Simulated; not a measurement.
**KScO2: the cell at several levels of theory**

Cell and atoms of an ordered 4-atom cell of KScO2 on the rocksalt lattice (R-3m) are relaxed in turn with PBE, r2SCAN and PBEsol. This is a trial cell built on a prototype, not taken from a measured structure, and it needn't be the compound's ground state.

Program: an electronic-structure code. PAW datasets, plane waves, zero pressure. The structure was generated, not taken from experiment, and needn't be the ground state; spin polarisation is off.

**1. The cell**

This is the cell as the run starts from it, not yet at rest; its lengths are not the crystal's.

It is trigonal, R-3m (No. 166); a = 3.501 Å, c = 17.150 Å in the conventional setting, 15.17 Å³ an atom. Around K lie 6 O at 2.48 Å; around Sc lie 6 O at 2.48 Å; around O lie 3 K at 2.48 Å and 3 Sc at 2.48 Å.

Structure file:

```cif
data_structure
_symmetry_space_group_name_H-M 'R-3m:H'
_symmetry_Int_Tables_number 166
_cell_length_a 3.5008
_cell_length_b 3.5008
_cell_length_c 17.1504
_cell_angle_alpha 90.000
_cell_angle_beta 90.000
_cell_angle_gamma 120.000
_cell_volume 182.03
loop_
_atom_site_label
_atom_site_type_symbol
_atom_site_symmetry_multiplicity
_atom_site_Wyckoff_symbol
_atom_site_fract_x
_atom_site_fract_y
_atom_site_fract_z
_atom_site_occupancy
K1 K 3 a 0.00000 0.00000 0.00000 1
Sc1 Sc 3 b 0.33333 0.66667 0.16667 1
O1 O 6 c 0.00000 0.00000 0.25000 1
```

**2. PBE: cell and atoms**

input.yaml reads:

```yaml
crystal:
  lattice:
    - [1.750403946, 1.0105961894, 5.7167953485]
    - [-1.750403946, 1.0105961894, 5.7167953485]
    - [0.0, -2.0211923788, 5.7167953485]
  atoms:
    - { symbol: K, position: [1.0, 0.0, 0.0] }
    - { symbol: Sc, position: [0.5, 0.5, 0.5] }
    - { symbol: O, position: [0.25, 0.25, 0.25] }
    - { symbol: O, position: [0.75, 0.75, 0.75] }
kpoints:
  mp_grid: { grid: [8, 8, 8] }
hamiltonian:
  xc: pbe
scf:
  occupations: { method: fermi_dirac, width: 0.02 }
relax:
  f_tol: 0.005
  cell: {}
```

Output:

```text
Warning: RAYON_NUM_THREADS=2 ignored (pool sized by the plan → 2); use --threads N
basis.fft_grid_basis auto: the FFT boxes are laid along the combinations [[1, 0, -1], [0, 1, -1], [0, 0, 1]] of the cell's own vectors, 3.501, 3.501 and 6.064 Å long. The dense box has 24×24×45 points. Along the cell's own vectors, as sized, it would have 45×45×45, 3.52 times as many. Of the 12 symmetry operations that the crystal satisfies within crystal.symmetry.tolerance (time reversal apart; of a slab, those that keep its plane) the dense box along the cell's own vectors carries 12, and the one as laid loses 8 of those. basis.fft_grid_basis: typed keeps the cell's own vectors: state it where this run's energies or levels are differenced outside the engine with another run's, or held beside a run that keeps those vectors.
Engine: dft, aarch64-unknown-linux-gnu
Pseudopotentials: kind: paw
Pseudopotential: K, paw, valence charge 9, recommended cutoff 420 eV (normal), K.paw
Pseudopotential: Sc, paw, valence charge 11, recommended cutoff 420 eV (normal), Sc.paw
Pseudopotential: O, paw, valence charge 6, recommended cutoff 420 eV (normal), O.paw
Functional definition: PBE
  parameter kappa = 0.804
  parameter beta = 0.06672455060314922
  exchange = pbe_x(kappa = kappa, mu = beta*pi^2/3)
  correlation = pbe_c(beta = beta)
Crystal: 4 atoms, lattice volume = 60.676 Å³
Basis set: ecut = 420 eV, 1189 PW (Γ), FFT grids on a1−a3, a2−a3, a3, exchange–correlation on 48×48×90 points (8 copies of the dense FFT grid, shifted against one another)
Bands: 20, of which v1, the nominal top of the filled ones, is band 16 counted from 1 (15 counted from 0)
Symmetry: 12 space group operations
Space group: R-3m (ITA 166), of the structure as read, at distance tolerance 3.9e-5 Å
k-points: 65 of 512
Non-local potential: K, projectors of the file, l = 0: 3, l = 1: 2, l = 2: 2
Non-local potential: Sc, projectors of the file, l = 0: 3, l = 1: 2, l = 2: 3, l = 3: 1
Non-local potential: O, projectors of the file, l = 0: 2, l = 1: 2, l = 2: 1
PAW form: soft (Blöchl's): semilocal exchange-correlation on the pseudo side does not see the compensation charge
PAW one-centre angular grid: K, 110 points (default); XC on 64 Gauss nodes
PAW one-centre angular grid: Sc, 590 points (default); XC on 64 Gauss nodes
PAW one-centre angular grid: O, 110 points (default); XC on 64 Gauss nodes
Initial density: superposition of atomic densities (neutral atoms: chi_scale 0, normalization atom), corrected by the library's trained network
Initial wavefunctions: pseudopotential atomic-orbital guess
Functional: x = pbe(κ = 0.804, μ = 0.2195149727645171), c = pbe(β = 0.06672455060314922)
SCF iter   1: F=—  HF=-4811.887016 eV  |F-HF|=—  |Δ(HF+E_count)|=         —  Δρ=1.44e-3  dr2=6.67e-4  ethr=1.77e-3  ⟨swp⟩=5.6  Hψ=5751  notcnv=0
preconditioner: auto → none  [insulator: Δε(μ)=2.224 eV  Ē_g=9.747 eV  σ=0.020 eV  W_gap=1.00  n_scr=16 (ndim 8)  ℏωp=22.4 eV  f_vac=0.010  D(μ)=0.00/eV (n_scr^D=0)  ε∞_Penn≈6.3]
SCF iter   2: F=—  HF=-4811.887823 eV  |F-HF|=—  |Δ(HF+E_count)|=   8.06e-4  Δρ=1.40e-3  dr2=1.43e-3  ethr=2.08e-6  ⟨swp⟩=2.3  Hψ=2984  notcnv=0
SCF iter   3: F=—  HF=-4811.887750 eV  |F-HF|=—  |Δ(HF+E_count)|=   7.29e-5  Δρ=8.08e-4  dr2=4.12e-4  ethr=2.08e-6  ⟨swp⟩=2.0  Hψ=2259  notcnv=0
SCF iter   4: F=—  HF=-4811.887786 eV  |F-HF|=—  |Δ(HF+E_count)|=   3.59e-5  Δρ=3.26e-4  dr2=6.22e-5  ethr=1.29e-6  ⟨swp⟩=2.0  Hψ=1364  notcnv=0
SCF iter   5: F=—  HF=-4811.887797 eV  |F-HF|=—  |Δ(HF+E_count)|=   1.15e-5  Δρ=4.84e-5  dr2=1.64e-6  ethr=1.94e-7  ⟨swp⟩=2.0  Hψ=1585  notcnv=0
SCF iter   6: F=-4811.887798 eV  HF=-4811.887798 eV  |F-HF|=1.18e-8  |Δ(HF+E_count)|=   5.95e-7  Δρ=4.34e-6  dr2=6.08e-9  ethr=3.13e-10  ⟨swp⟩=3.0  Hψ=4656  notcnv=0
SCF 1 converged in 6 iterations: F = -4811.887798 eV  dr2 = 6.08e-9
relax step   1: F+E_penalty+E_count = -4811.88779771 eV  Δ(F+E_penalty+E_count) = +0.000e0 eV  max|allowed force component| = 4.635e0 eV/Å  Δτ_max = 0.0000 Å  P = -9.087 GPa  Ω = 60.676 Å³  (6 SCF iters, dr2 threshold 1.00e-7 eV, accepted)
Crystal: 4 atoms, lattice volume = 58.907 Å³
Basis set: ecut = 420 eV, 1135 PW (Γ), FFT grids on a1−a3, a2−a3, a3, exchange–correlation on 48×48×90 points (8 copies of the dense FFT grid, shifted against one another)
Initial density: handed on by an earlier stage of this run
Initial wavefunctions: those handed on with the density
iter 1 solved again at ethr=4.06e-4 eV; its pass at ethr=3.10e-3 eV (dr2=1.30e-1 eV) is discarded
SCF iter   1: F=—  HF=-4813.478363 eV  |F-HF|=—  |Δ(HF+E_count)|=         —  Δρ=2.20e-2  dr2=1.32e-1  ethr=4.06e-4  ⟨swp⟩=1.0  Hψ=8447  notcnv=0
preconditioner: auto → none  [insulator: Δε(μ)=2.895 eV  Ē_g=10.737 eV  σ=0.020 eV  W_gap=1.00  n_scr=16 (ndim 8)  ℏωp=22.7 eV  f_vac=0.013  D(μ)=0.00/eV (n_scr^D=0)  ε∞_Penn≈5.5]
SCF iter   2: F=—  HF=-4813.467633 eV  |F-HF|=—  |Δ(HF+E_count)|=   1.07e-2  Δρ=1.50e-2  dr2=1.27e-1  ethr=4.06e-4  ⟨swp⟩=2.0  Hψ=2277  notcnv=0
SCF iter   3: F=—  HF=-4813.449837 eV  |F-HF|=—  |Δ(HF+E_count)|=   1.78e-2  Δρ=7.33e-3  dr2=2.01e-2  ethr=3.98e-4  ⟨swp⟩=2.1  Hψ=2035  notcnv=0
SCF iter   4: F=—  HF=-4813.447440 eV  |F-HF|=—  |Δ(HF+E_count)|=   2.40e-3  Δρ=2.64e-3  dr2=1.57e-3  ethr=6.27e-5  ⟨swp⟩=2.1  Hψ=1909  notcnv=0
SCF iter   5: F=—  HF=-4813.447690 eV  |F-HF|=—  |Δ(HF+E_count)|=   2.49e-4  Δρ=6.96e-4  dr2=6.33e-5  ethr=4.91e-6  ⟨swp⟩=2.0  Hψ=1818  notcnv=0
SCF iter   6: F=—  HF=-4813.447744 eV  |F-HF|=—  |Δ(HF+E_count)|=   5.47e-5  Δρ=1.13e-4  dr2=1.68e-6  ethr=1.98e-7  ⟨swp⟩=2.0  Hψ=1950  notcnv=0
SCF iter   7: F=-4813.447747 eV  HF=-4813.447747 eV  |F-HF|=6.20e-9  |Δ(HF+E_count)|=   2.43e-6  Δρ=1.11e-5  dr2=5.57e-8  ethr=1.25e-9  ⟨swp⟩=4.0  Hψ=4283  notcnv=0
SCF 2 converged in 7 iterations: F = -4813.447747 eV  dr2 = 5.57e-8
relax step   2: F+E_penalty+E_count = -4813.44774674 eV  Δ(F+E_penalty+E_count) = -1.560e0 eV  max|allowed force component| = 2.729e0 eV/Å  Δτ_max = 0.1950 Å  P = -8.465 GPa  Ω = 58.907 Å³  energy of the carried Pulay correction = +4.464e-3 eV  (7 SCF iters, dr2 threshold 4.00e-7 eV, accepted)
Crystal: 4 atoms, lattice volume = 55.499 Å³
Basis set: ecut = 420 eV, 1093 PW (Γ), FFT grids on a1−a3, a2−a3, a3, exchange–correlation on 48×48×90 points (8 copies of the dense FFT grid, shifted against one another)
iter 1 solved again at ethr=2.88e-4 eV; its pass at ethr=3.10e-3 eV (dr2=9.21e-2 eV) is discarded
SCF iter   1: F=—  HF=-4814.410230 eV  |F-HF|=—  |Δ(HF+E_count)|=         —  Δρ=1.73e-2  dr2=9.30e-2  ethr=2.88e-4  ⟨swp⟩=1.0  Hψ=8544  notcnv=0
preconditioner: auto → none  [insulator: Δε(μ)=3.673 eV  Ē_g=16.176 eV  σ=0.020 eV  W_gap=1.00  n_scr=16 (ndim 8)  ℏωp=26.4 eV  f_vac=0.018  D(μ)=0.00/eV (n_scr^D=0)  ε∞_Penn≈3.7]
SCF iter   2: F=—  HF=-4814.394813 eV  |F-HF|=—  |Δ(HF+E_count)|=   1.54e-2  Δρ=9.01e-3  dr2=2.89e-2  ethr=2.88e-4  ⟨swp⟩=2.6  Hψ=2429  notcnv=0
SCF iter   3: F=—  HF=-4814.391822 eV  |F-HF|=—  |Δ(HF+E_count)|=   2.99e-3  Δρ=4.74e-3  dr2=7.89e-3  ethr=9.05e-5  ⟨swp⟩=2.1  Hψ=2281  notcnv=0
SCF iter   4: F=—  HF=-4814.391393 eV  |F-HF|=—  |Δ(HF+E_count)|=   4.29e-4  Δρ=2.05e-3  dr2=1.04e-3  ethr=2.47e-5  ⟨swp⟩=2.1  Hψ=1922  notcnv=0
SCF iter   5: F=—  HF=-4814.391670 eV  |F-HF|=—  |Δ(HF+E_count)|=   2.77e-4  Δρ=7.24e-4  dr2=8.66e-5  ethr=3.25e-6  ⟨swp⟩=2.0  Hψ=1854  notcnv=0
SCF iter   6: F=—  HF=-4814.391736 eV  |F-HF|=—  |Δ(HF+E_count)|=   6.66e-5  Δρ=1.23e-4  dr2=2.88e-6  ethr=2.71e-7  ⟨swp⟩=2.0  Hψ=2023  notcnv=0
SCF iter   7: F=-4814.391740 eV  HF=-4814.391740 eV  |F-HF|=3.74e-8  |Δ(HF+E_count)|=   3.33e-6  Δρ=1.06e-5  dr2=3.33e-8  ethr=1.25e-9  ⟨swp⟩=4.0  Hψ=4365  notcnv=0
SCF 3 converged in 7 iterations: F = -4814.391740 eV  dr2 = 3.33e-8
relax step   3: F+E_penalty+E_count = -4814.39173980 eV  Δ(F+E_penalty+E_count) = -9.440e-1 eV  max|allowed force component| = 2.351e-1 eV/Å  Δτ_max = 0.1948 Å  P = -0.156 GPa  Ω = 55.499 Å³  energy of the carried Pulay correction = +1.345e-2 eV  (7 SCF iters, dr2 threshold 4.00e-7 eV, accepted)
[... from here on, the SCF cycles and remarks between the steps are left out ...]
relax step   4: F+E_penalty+E_count = -4814.50128846 eV  Δ(F+E_penalty+E_count) = -1.095e-1 eV  max|allowed force component| = 3.175e-1 eV/Å  Δτ_max = 0.0432 Å  P = +0.642 GPa  Ω = 55.954 Å³  energy of the carried Pulay correction = +1.222e-2 eV  (6 SCF iters, dr2 threshold 4.00e-7 eV, accepted)
relax step   5: F+E_penalty+E_count = -4814.50924399 eV  Δ(F+E_penalty+E_count) = -7.956e-3 eV  max|allowed force component| = 1.990e-2 eV/Å  Δτ_max = 0.0179 Å  P = -0.590 GPa  Ω = 56.233 Å³  energy of the carried Pulay correction = +1.147e-2 eV  (6 SCF iters, dr2 threshold 4.00e-7 eV, accepted)
relax step   6: F+E_penalty+E_count = -4814.51016503 eV  Δ(F+E_penalty+E_count) = -9.210e-4 eV  max|allowed force component| = 7.029e-3 eV/Å  Δτ_max = 0.0004 Å  P = -0.213 GPa  Ω = 56.055 Å³  energy of the carried Pulay correction = +1.194e-2 eV  (4 SCF iters, dr2 threshold 4.00e-7 eV, accepted)
relax step   7: F+E_penalty+E_count = -4814.51060046 eV  Δ(F+E_penalty+E_count) = -4.354e-4 eV  max|allowed force component| = 6.065e-4 eV/Å  Δτ_max = 0.0012 Å  P = +0.005 GPa  Ω = 55.929 Å³  energy of the carried Pulay correction = +1.228e-2 eV  (4 SCF iters, dr2 threshold 1.47e-7 eV, accepted)
relax step   8: F+E_penalty+E_count = -4814.51388099 eV  Δ(F+E_penalty+E_count) = -3.281e-3 eV  max|allowed force component| = 6.805e-4 eV/Å  Δτ_max = 0.0000 Å  P = +0.005 GPa  Ω = 55.929 Å³  stress off target by 5.40e-1 GPa  SCF on the basis re-selected at this cell (its energy is not comparable with the rows above)  (7 SCF iters)
relax step   9: F+E_penalty+E_count = -4814.51425884 eV  Δ(F+E_penalty+E_count) = -3.779e-4 eV  max|allowed force component| = 1.783e-3 eV/Å  Δτ_max = 0.0006 Å  P = +0.020 GPa  Ω = 55.948 Å³  energy of the carried Pulay correction = -5.279e-5 eV  (4 SCF iters, dr2 threshold 4.00e-7 eV, accepted)
relax step  10: F+E_penalty+E_count = -4814.51428513 eV  Δ(F+E_penalty+E_count) = -2.628e-5 eV  max|allowed force component| = 1.886e-3 eV/Å  Δτ_max = 0.0000 Å  P = +0.023 GPa  Ω = 55.948 Å³  stress off target by 5.67e-2 GPa  SCF on the basis re-selected at this cell (its energy is not comparable with the rows above)  (6 SCF iters)
relax step  11: F+E_penalty+E_count = -4814.51425663 eV  Δ(F+E_penalty+E_count) = +2.849e-5 eV  max|allowed force component| = 5.962e-5 eV/Å  Δτ_max = 0.0000 Å  P = +0.001 GPa  Ω = 55.960 Å³  energy of the carried Pulay correction = -3.112e-5 eV  (4 SCF iters, dr2 threshold 8.03e-9 eV, accepted)
iter 1 solved again at ethr=4.43e-8 eV; its pass at ethr=3.10e-3 eV (dr2=1.42e-5 eV) is discarded
SCF iter   1: F=—  HF=-4814.514271 eV  |F-HF|=—  |Δ(HF+E_count)|=         —  Δρ=3.11e-6  dr2=2.85e-9  ethr=4.43e-8  ⟨swp⟩=3.1  Hψ=9693  notcnv=0
SCF iter   2: F=—  HF=-4814.514302 eV  |F-HF|=—  |Δ(HF+E_count)|=   3.10e-5  Δρ=1.94e-6  dr2=9.36e-10  ethr=8.90e-12  ⟨swp⟩=2.9  Hψ=2590  notcnv=0
SCF iter   3: F=—  HF=-4814.514302 eV  |F-HF|=—  |Δ(HF+E_count)|=  6.60e-10  Δρ=1.30e-6  dr2=8.12e-10  ethr=2.92e-12  ⟨swp⟩=2.0  Hψ=2015  notcnv=0
SCF iter   4: F=-4814.514302 eV  HF=-4814.514302 eV  |F-HF|=3.64e-12  |Δ(HF+E_count)|=  9.91e-11  Δρ=2.12e-7  dr2=3.00e-11  ethr=1.00e-12  ⟨swp⟩=2.9  Hψ=4773  notcnv=0
SCF 12 converged in 4 iterations: F = -4814.514302 eV  dr2 = 3.00e-11
relax step  12: F+E_penalty+E_count = -4814.51430199 eV  Δ(F+E_penalty+E_count) = -4.536e-5 eV  max|allowed force component| = 5.407e-5 eV/Å  Δτ_max = 0.0000 Å  P = +0.001 GPa  Ω = 55.960 Å³  stress off target by 2.64e-3 GPa  SCF on the basis re-selected at this cell (its energy is not comparable with the rows above)  (4 SCF iters)
basis re-selected at this cell: Δ(F+E_penalty+E_count) = -4.536e-5 eV, ΔP = +0.000 GPa vs the last step (what re-selecting the basis moved, of the pressure what is left beyond the Pulay correction that the steps carried, after the strain that the cell walked since its last selection, with what the two solves' SCF thresholds leave and, on support functions, any second-order correction that the steps lacked; it is no measure of the basis error at this ecutwfc). This SCF's stress stands 2.64e-3 GPa from its target on what of the cell is left free (relax.cell.stress_tol is 5.00e-2 GPa) and its largest allowed force component is 5.41e-5 eV/Å (relax.f_tol is 5.00e-3 eV/Å): within both
SCF converged after 4 iterations
Free energy (F): -4814.514302 eV
Harris-Foulkes:  -4814.514302 eV  (|F-HF|=3.64e-12)
Internal energy: -4814.514302 eV  (E = F + TS)
E sigma→0 (E₀):  -4814.514302 eV
Fermi energy:    9.374480 eV
--- Per-component energies (eV) ---
  E_band       = -217.373932
  E_kinetic    = 869.823639
  E_local      = -2007.052155  (includes V_loc(G=0)·N_el)
  E_nonlocal   = 186.814916
  E_hartree    = 717.194251
  E_xc         = -391.108660
  E_vxc        = -487.720015  (∫ρ·V_xc dr)
  E_paw        = -2051.714456  (= ΣΔE_a)
  E_vpaw       = -213.633872  (= ΣTr[D̂ρ^β])
  E_aug_tail   = 0.004919  (compensation charges beyond the density's cutoff)
  E_ewald      = -2138.476756
  E_smearing   = -0.000000  (= −TS)
  E_closure    = 0.000000  (closes the sum)
  Σ components = -4814.514302   (vs F -4814.514302, Δ=0.00e0)
--- Forces (eV/Å), atoms counted from 1 ---
  atom   1  K     -0.00000000     0.00000000     0.00000000
  atom   2  Sc     0.00000000    -0.00000000     0.00000000
  atom   3  O      0.00000000     0.00000000     0.00005407
  atom   4  O      0.00000000    -0.00000000    -0.00005407
  max |Σ_I F_I| component: 5.78e-19 eV/Å
--- Stress (GPa, compression-positive) ---
        0.000744       0.000000      -0.000000
        0.000000       0.000744      -0.000000
       -0.000000      -0.000000       0.002643
  P = ⅓ Tr σ = 0.0014 GPa (0.014 kbar)
--- Relaxed structure (9 steps of the walk, 9 accepted, 3 SCFs on fresh bases) ---
  F+E_penalty+E_count = -4814.51430199 eV   max|allowed force component| = 5.407e-5 eV/Å   (the final SCF, on the basis selected at the relaxed cell)
  cell:  # Å, volume = 55.9597 Å³
    - [1.6208667928846345, 0.9358078791924692, 6.148793988790469]
    - [-1.6208667928846345, 0.9358078791924692, 6.148793988790469]
    - [8.544948654115414e-34, -1.8716157583849384, 6.148793988790469]
  atoms:
    - { symbol: K, position: [0.9999999999999999, -1.1102230246251565e-16, 0.0] }
    - { symbol: Sc, position: [0.4999999999999999, 0.4999999999999999, 0.4999999999999999] }
    - { symbol: O, position: [0.22580340563267293, 0.22580340563267293, 0.22580340563267293] }
    - { symbol: O, position: [0.7741965943673271, 0.7741965943673271, 0.7741965943673271] }
```

Wall time 18 s (2 threads of an Arm CPU, shared host); peak memory 0.39 GiB.

Ionic steps:

| step | energy change (meV/atom) | largest force (eV/Å) | pressure (GPa) | volume (Å³/atom) |
| --- | --- | --- | --- | --- |
| 1 | 0.0 | 4.6354 | -9.09 | 15.169 |
| 2 | -390.0 | 2.7294 | -8.47 | 14.727 |
| 3 | -626.0 | 0.2351 | -0.16 | 13.875 |
| 4 | -653.4 | 0.3175 | 0.64 | 13.989 |
| 5 | -655.4 | 0.0199 | -0.59 | 14.058 |
| 6 | -655.6 | 0.0070 | -0.21 | 14.014 |
| 7 | -655.7 | 0.0006 | 0.01 | 13.982 |
| 8 | -656.5 | 0.0007 | 0.00 | 13.982 |
| 9 | -656.6 | 0.0018 | 0.02 | 13.987 |
| 10 | -656.6 | 0.0019 | 0.02 | 13.987 |
| 11 | -656.6 | 0.0001 | 0.00 | 13.990 |
| 12 | -656.6 | 0.0001 | 0.00 | 13.990 |

Step 8 solves the same cell on a plane-wave basis chosen anew, so the energy can jump there without a move.

The table lists every geometry solved, with passes on a fresh basis, whose energies don't compare exactly with the rows above.

```
                       before   after    change
                a (Å)   3.501   3.242   -7.40 %
                c (Å)  17.150  18.446   +7.56 %
     volume (Å³/atom)  15.169  13.990   -7.77 %
shortest distance (Å)   2.475   2.166  -12.49 %
          space group    R-3m    R-3m      same
```

(Part 1 of 3 ends here.)
